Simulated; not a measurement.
## Guessed and relaxed cells of CoNiC6N6

The cell of CoNiC6N6 is invented: cyanide-bridged rock-salt net of two metals, 0 guest cations a cell (Fm-3m, No. 225). The dimensions are guesses.

start:

Space group Fm-3m (No. 225). a = 10.189 Å, b = 10.189 Å, c = 10.189 Å, α = 90.00°, β = 90.00°, γ = 90.00°
```json
{"atom": "Co", "site": "4a", "symmetry": "m-3m", "x": "0.0000", "y": "0.0000", "z": "0.0000"}
{"atom": "Ni", "site": "4b", "symmetry": "m-3m", "x": "0.5000", "y": "0.0000", "z": "0.0000"}
{"atom": "C", "site": "24e", "symmetry": "4m.m", "x": "0.1881", "y": "0.0000", "z": "0.0000"}
{"atom": "N", "site": "24e", "symmetry": "4m.m", "x": "0.3030", "y": "0.0000", "z": "0.0000"}
```

Theory: DFT PBE, scalar-relativistic, plane waves, PAW. Cutoff 420 eV, Gaussian smearing, Γ-centred meshes. Cell and atoms relax first on a coarse mesh and then on a finer one. In between, the cell is made exact in the group found at 0.06 Å. In metals the finer mesh still leaves noise of several meV/atom or more. The steps can't lower the symmetry of their start. Collinear spin, starting moments Co 3.0; Ni 2.0 μB.

end:

Space group Fm-3m (No. 225). a = 9.945 Å, b = 9.945 Å, c = 9.945 Å, α = 90.00°, β = 90.00°, γ = 90.00°
```json
{"atom": "Co", "site": "4a", "symmetry": "m-3m", "x": "0.0000", "y": "0.0000", "z": "0.0000"}
{"atom": "Ni", "site": "4b", "symmetry": "m-3m", "x": "0.5000", "y": "0.0000", "z": "0.0000"}
{"atom": "C", "site": "24e", "symmetry": "4m.m", "x": "0.1885", "y": "0.0000", "z": "0.0000"}
{"atom": "N", "site": "24e", "symmetry": "4m.m", "x": "0.3054", "y": "0.0000", "z": "0.0000"}
```

The symmetry stays Fm-3m (No. 225). The volume per atom shrinks by 7.0 %, from 18.9 to 17.6 Å³. The shortest distance goes from 1.17 Å (C–N) to 1.16 Å (C–N).

```yaml
Volume_per_atom: 17.56 Å³
Density: 1.85 g/cm³
Energy_over_the_elements: +0.45 eV/atom
Gap_on_the_8×8×8_mesh_of_the_14-atom_cell: 0 eV (a metal)
Net_moment_per_atom: 0.07 μB
Moment_by_site: Ni 0.8 μB
```

Energies over the elements count from the elements' standard structures at the same level (N₂ as a molecule), with no fitted energy shifts. A positive value: parting into the elements would lower its energy.

The last run used collinear spin and Gaussian smearing of 0.10 eV. The reference form of C is held partly by dispersion forces, which this level lacks. Another magnetic order may lie lower. Symmetry constrained the relaxation, so the result can be a saddle point. In all, the 3 runs took 3 min on 1 thread of AMD EPYC 9R45 96-Core Processor (Zen 5) (shared host).
